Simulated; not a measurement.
Method: PBE+U (U_eff = 6 eV on X's open shell), scalar-relativistic; collinear spin; PAW, 420 eV, 8×8×8 k-mesh, Gaussian smearing of 0.05 eV. The datasets are the program's generated set soft_2.

The calculation on XGa4, where X is one element, gave:

```
Space group                                  : I4/mmm (No. 139)
Conventional cell                            : a = 4.441 Å, b = 4.441 Å, c = 10.778 Å, α = 90.00°, β = 90.00°, γ = 90.00°
Volume                                       : 21.26 Å³/atom
Band gap                                     : zero (metallic)
Density of states at the Fermi level         : 0.17 states/(eV·atom)
Magnetic state                               : ferromagnetic (the only order tried)
Site spin moments                            : X 6.95 μB
Spin moment of the cell                      : 7.05 μB
Bader charges                                : X 1.20; Ga -0.21, -0.39 e
f electrons (orthogonalised atomic orbitals) : X 6.99
Bulk modulus (Birch–Murnaghan)               : 50 GPa
```

Sites: X on 2a, Ga on 4d, Ga on 4e.

Task: Which element is X?
A. Eu
B. Gd
C. Pm
D. Sm

Result: A. X is Eu, so the compound is EuGa4.

The start was a prototype's sites filled with these elements; the Crystallography Open Database holds the compound in this structure.

These numbers lack spin–orbit coupling. The run wasn't fully tested for a lower electronic state. Site moments are of spin, integrated over atomic spheres. Only parallel moments were tried, so the real magnetic order may be another.

Time and hardware: 8 of the runs behind this (inputs of 5 atoms) took 36 to 74 s of wall time each (median 41 s), on 4 threads of Arm Neoverse V2. Launch command: `dft run input.yaml --threads 4 --pin off --max-ram 7168MiB --backend cpu --events-out ev --progress --plain --runs-dir out`. The hosts were shared, and the program was a development build.
